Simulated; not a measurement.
La on a Mg site + Mg on a La site in LaMg, calculated

Computed with a plane-wave PAW code (scalar-relativistic, PAW set soft_2): PBEsol, no spin polarisation, 420 eV cutoff, k-mesh 3×3×3.

The relaxed host crystal (no gap at this level of theory):

```yaml
crystal:
  lattice:
    - [3.90847, 0.00000, 0.00000]
    - [0.00000, 3.90847, 0.00000]
    - [0.00000, 0.00000, 3.90847]
  atoms:
    - { symbol: La, position: [0.00000, 0.00000, 0.00000] }
    - { symbol: Mg, position: [0.50000, 0.50000, 0.50000] }
```

Supercell of 32 atoms, rows of the matrix [[2,2,0],[2,0,-2],[0,2,-2]] times the cell vectors; La on a Mg site at (0.500, 0.500, 0.500); Mg on a La site at (1.000, 1.000, 1.000) in fractions of the cell above. Atoms are relaxed at the host's cell, from a start shaken by 0.03 Å near the defect.

| charge | gap of the cell on the mesh (eV) |
| --- | --- |
| 0 | 0.00 |

Formation energy of the neutral defect: 1.12 eV; no atoms are exchanged with the outside, so it hangs on no chemical potential.

Relaxed cell at charge 0:

```
LaMg La_Mg+Mg_La charge 0
1.0
     7.8169    7.8169    0.0000
     7.8169    0.0000   -7.8169
     0.0000    7.8169   -7.8169
Mg La
16 16
Direct
  0.7894 0.7359 0.7374
  0.3764 0.8737 0.3751
  0.3674 0.3806 0.8756
  0.3674 0.3807 0.3762
  0.6214 0.1217 0.1285
  0.8643 0.8771 0.8747
  0.6288 0.1100 0.6308
  0.8644 0.8769 0.3839
  0.6222 0.6322 0.1156
  0.8708 0.3818 0.8738
  0.6222 0.6324 0.6299
  0.8804 0.3696 0.3750
  0.1187 0.1306 0.1267
  0.1188 0.1304 0.6239
  0.1273 0.6227 0.1252
  0.1312 0.6199 0.6245
  0.7512 0.7482 0.2503
  0.7449 0.2513 0.7533
  0.7449 0.2512 0.2507
  0.9887 0.0038 0.0038
  0.2436 0.7545 0.7495
  0.0007 0.9906 0.5043
  0.2436 0.7547 0.2525
  0.9944 0.5066 0.9952
  0.2468 0.2508 0.7511
  0.9944 0.5064 0.5040
  0.2531 0.2474 0.2498
  0.4959 0.0044 0.0003
  0.4960 0.0045 0.4994
  0.5026 0.4939 0.0017
  0.5036 0.4971 0.4996
  0.4227 0.8499 0.8637
```

Caveats: small supercell, so energies and levels can be off by tenths of an eV; one random start near the defect, so other minima are possible.

Wall times, where recorded: PBEsol cell relaxation (2 atoms), 2 s; PBEsol single point (32 atoms), 10 s; PBEsol relaxation (32 atoms), 6 min. They ran on 8 threads of Intel Xeon Platinum 8259CL (Skylake/Cascade Lake). Launch command: `dft run input.yaml --threads 8 --pin off --max-ram 14336MiB --backend cpu --events-out ev --progress --plain --runs-dir out`. This isn't a like-for-like benchmark. The machines were shared, so the times are rough. The program was a development build.
